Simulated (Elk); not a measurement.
Turning relativity up and down in Cs (bcc type)

```yaml
crystal:
  lattice:
    - [-2.88410, 2.88410, 2.88410]
    - [2.88410, -2.88410, 2.88410]
    - [2.88410, 2.88410, -2.88410]
  atoms:
    - { symbol: Cs, position: [0.00000, 0.00000, 0.00000] }
```

The cell is held at a set volume and isn't relaxed, so it needn't be at zero pressure.

Computed with Elk 11.2.3 (with local patches); functional LDA, with spin–orbit coupling. Settings: a Γ-centred 10×10×10 k mesh, Fermi–Dirac smearing of 0.082 eV, R·Kmax = 7.5, lmax = 8, sphere radii Cs 2.60 bohr, no spin polarisation. Methods: all-electron APW+lo with Dirac cores.

Elk adds spin–orbit coupling in a second variation, which leaves splittings of heavy p states low (gaps of thallium halides came out 0.2 eV above those of Dirac's equation). Elk's basis wasn't converged run by run.

The speed of light is multiplied by the factor in the first column at a fixed cell: 100 is the non-relativistic limit, and factors under 1 make relativity stronger than in nature. Core levels are depths below the Fermi level (valence top where gapped); d and s states are counted within 12 eV under the Fermi level.

| c/c0 | N(EF), interpolated DOS (states/eV/atom) | Cs 4s (eV) | Cs 4p splitting (eV) | filled s in the sphere (e) | sphere electrons − Z, Cs |
| --- | --- | --- | --- | --- | --- |
| 0.85 | 1.29 | 224.0 | 20.11 | 0.04 | -2.421 |
| 1 | 1.35 | 216.5 | 13.87 | 0.04 | -2.447 |
| 3 | 1.53 | 201.4 | 1.39 | 0.04 | ? |
| 100 | 1.55 | 199.7 | 0.00 | 0.04 | -2.523 |

(1) Fill in "sphere electrons − Z, Cs" for the row "3".

Answers

(1) -2.514.

Timing: 4 timed runs behind this took 49 to 52 s of wall time each, on one thread of Arm Neoverse V2. Launch command: `OMP_NUM_THREADS=1 elk`. The hosts were shared with other jobs, which can slow a run.
